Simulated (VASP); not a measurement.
**Si4H3C: core levels with LDA**

Slab: Si4H3C, a slab with vacuum.

```
Si C H
1.0
     3.84030    0.00000    0.00000
     1.92015    3.32579    0.00000
     0.00000    0.00000   26.69067
Si C H
8 2 6
Direct
  0.00000 0.00000 0.68963
  0.33333 0.33333 0.66028
  0.33333 0.33333 0.57272
  0.66667 0.66667 0.54382
  0.66667 0.66667 0.45618
  0.00000 0.00000 0.42728
  0.00000 0.00000 0.33972
  0.33333 0.33333 0.31037
  0.00000 0.00000 0.76093
  0.33333 0.33333 0.23907
  0.15422 0.15422 0.77599
  0.69156 0.15422 0.77599
  0.15422 0.69156 0.77599
  0.17911 0.17911 0.22401
  0.64177 0.17911 0.22401
  0.17911 0.64177 0.22401
```

```json
{"Program": "VASP 6.6.1", "Task": "core levels", "Functional": "LDA", "Potentials or basis": "VASP PAW LDA potentials, release 64 (Si, C, H)", "Cutoff": "450 eV", "k mesh": "6 × 6 × 1", "Occupations": "fermi-dirac, width 0.05 eV", "Spin": "no spin polarisation", "Further INCAR settings": "ALGO = Fast; EDIFF = 1e-06"}
```

```
Largest force          : 0.006 eV/Å
Band gap on the k mesh : 0.75 eV, indirect (least direct gap 1.47 eV)
```

Forces on the atoms (eV/Å):
```
Si   0.000  0.000  0.000
Si   0.000  0.000 -0.003
Si   0.000  0.000 -0.003
Si   0.000  0.000  0.006
Si   0.000  0.000 -0.006
Si   0.000  0.000  0.003
Si   0.000  0.000  0.003
Si   0.000  0.000  0.000
C    0.000  0.000 -0.006
C    0.000  0.000  0.006
H    0.001  0.001 -0.003
H   -0.001  0.001 -0.003
H    0.000 -0.001 -0.003
H   -0.001 -0.001  0.003
H    0.001 -0.001  0.003
H    0.000  0.001  0.003
```

Levels at points of the mesh, in eV from the valence-band top:
| k point | band 21 | band 22 | band 23 | band 24 | band 25 | band 26 |
| --- | --- | --- | --- | --- | --- | --- |
| (0.00, 0.00, 0.00) | -0.29 | 0.00 | 0.00 | 1.47 | 1.50 | 1.89 |
| (0.50, 0.00, 0.00) | -1.66 | -1.64 | -1.23 | 0.75 | 1.13 | 1.37 |

Core levels (eV, on the scale of the bands):
```tsv
atom	levels
1 Si	1s -1768.1, 2s -131.3, 2p -88.2
2 Si	1s -1767.8, 2s -131.1, 2p -88.0
3 Si	1s -1768.0, 2s -131.2, 2p -88.2
4 Si	1s -1768.0, 2s -131.2, 2p -88.2
5 Si	1s -1768.0, 2s -131.2, 2p -88.2
6 Si	1s -1768.0, 2s -131.2, 2p -88.2
```

It took 57 s on 1 thread of Intel(R) Xeon(R) 6975P-C (Granite Rapids), with other jobs on the host, peak memory 0.31 GiB.

 A hybrid or GW would open this gap; LDA tends to underestimate it.
